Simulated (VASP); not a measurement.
A run of VASP 6.6.1:

INCAR

```
ALGO = Fast ; DIPOL = 0.5 0.5 0.498
EDIFF = 1E-6 ; ENCUT = 520
GGA = PE ; IDIPOL = 3
ISIF = 2 ; ISMEAR = 0
IVDW = 12 ; LASPH = True
LCHARG = False ; LDIPOL = True
LREAL = False ; LWAVE = False
NBANDS = 24 ; NELM = 100
PREC = Accurate ; SIGMA = 0.02
```

KPOINTS

```
k-points
0
Gamma
  9 9 1
```

The input POSCAR:

```
SiSnF2
1.0
    4.5319624950      0.0000000000      0.0000000000
   -2.2659812475      3.8478378919      0.0000000000
    0.0000000000      0.0000000000     32.0000000000
Si Sn F
1 1 2
Direct
    0.3324111242      0.6648222484      0.5104219911
    0.6678896795      0.3357793591      0.4900081568
    0.3313111393      0.6626222785      0.5616165362
    0.6683880570      0.3367761140      0.4292033158
```

Potentials or basis: VASP PAW PBE potentials, release 64 (Si, Sn_d, F).

The run is started by

```console
$ cat potpaw_PBE.64/Si/POTCAR potpaw_PBE.64/Sn_d/POTCAR potpaw_PBE.64/F/POTCAR > POTCAR
$ mpirun -np 1 vasp_std > vasp.out
```

Hardware: 1 thread of AMD EPYC 9R45 (Zen 5), on a shared host.

Problem. How long does it take, and how much memory?

Solution. Run time: 7.5 min on 1 thread of AMD EPYC 9R45 (Zen 5), with other jobs on the host, peak memory 0.83 GiB. Counts: scf iterations 25, k points 25.
